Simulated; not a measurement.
All numbers below come from DFT PBE, scalar-relativistic, plane waves, PAW. All cells share a 420 eV cutoff and Γ-centred k meshes spaced at most about 0.3 Å⁻¹ (about 0.25 or finer for metals, 2π included). No spin polarisation.

Each guess is relaxed in cell and atoms at zero pressure, on a coarse mesh first where it starts far from rest and then on a converged one. The steps can't lower the symmetry of the start, but it can rise. Energies are static (0 K, no zero-point motion).

Two unrelaxed guesses for SrB:

Guess 1.

```cif
data_structure
_symmetry_space_group_name_H-M 'P6_3mc'
_symmetry_Int_Tables_number 186
_cell_length_a 4.0321
_cell_length_b 4.0321
_cell_length_c 6.5227
_cell_angle_alpha 90.000
_cell_angle_beta 90.000
_cell_angle_gamma 120.000
_cell_volume 91.84
loop_
_atom_site_label
_atom_site_type_symbol
_atom_site_symmetry_multiplicity
_atom_site_Wyckoff_symbol
_atom_site_fract_x
_atom_site_fract_y
_atom_site_fract_z
_atom_site_occupancy
Sr1 Sr 2 b 0.33333 0.66667 0.38500 1
B1 B 2 b 0.33333 0.66667 0.00000 1
```

Guess 2.

```cif
data_structure
_symmetry_space_group_name_H-M 'Cmcm'
_symmetry_Int_Tables_number 63
_cell_length_a 4.5672
_cell_length_b 10.9139
_cell_length_c 3.7348
_cell_angle_alpha 90.000
_cell_angle_beta 90.000
_cell_angle_gamma 90.000
_cell_volume 186.17
loop_
_atom_site_label
_atom_site_type_symbol
_atom_site_symmetry_multiplicity
_atom_site_Wyckoff_symbol
_atom_site_fract_x
_atom_site_fract_y
_atom_site_fract_z
_atom_site_occupancy
Sr1 Sr 4 c 0.50000 0.35989 0.75000 1
B1 B 4 c 0.50000 0.05714 0.75000 1
```

Question: Do they relax into the same structure? If not, which is lower?

Answer: No. Guess 2 ends lower, by 1.44 eV/atom. Guess 1: P6_3mc at 23.0 Å³/atom → P6_3/mmc at 31.4 Å³/atom; Guess 2: Cmcm at 23.3 Å³/atom → Cmcm at 23.9 Å³/atom. Counting B atoms around Sr (those within 1.25 times the shortest such distance or 1.15 times the sum of covalent radii, 1.27 where that leaves under three; a plus sign parts nearer from farther groups), the end of guess 1 has Sr 5 and the end of guess 2 has Sr 2+4. The end of guess 2 holds B–B chains (shortest 1.66 Å); in the end of guess 1 the shortest B–B distance is 4.12 Å. End of guess 1. Conventional cell: a = 4.949 Å, c = 5.927 Å. Sr is surrounded by 5 B at 2.86–2.96 Å; around B lie 5 Sr at 2.86–2.96 Å. End of guess 2. Conventional cell: a = 3.954 Å, b = 14.865 Å, c = 3.254 Å. Sr has 2 B at 2.82 Å, 4 B at 3.07 Å and 2 Sr at 3.25 Å; B is surrounded by 2 B at 1.66 Å, 2 Sr at 2.82 Å and 4 Sr at 3.07 Å.

Ends held by symmetry can be saddle points.
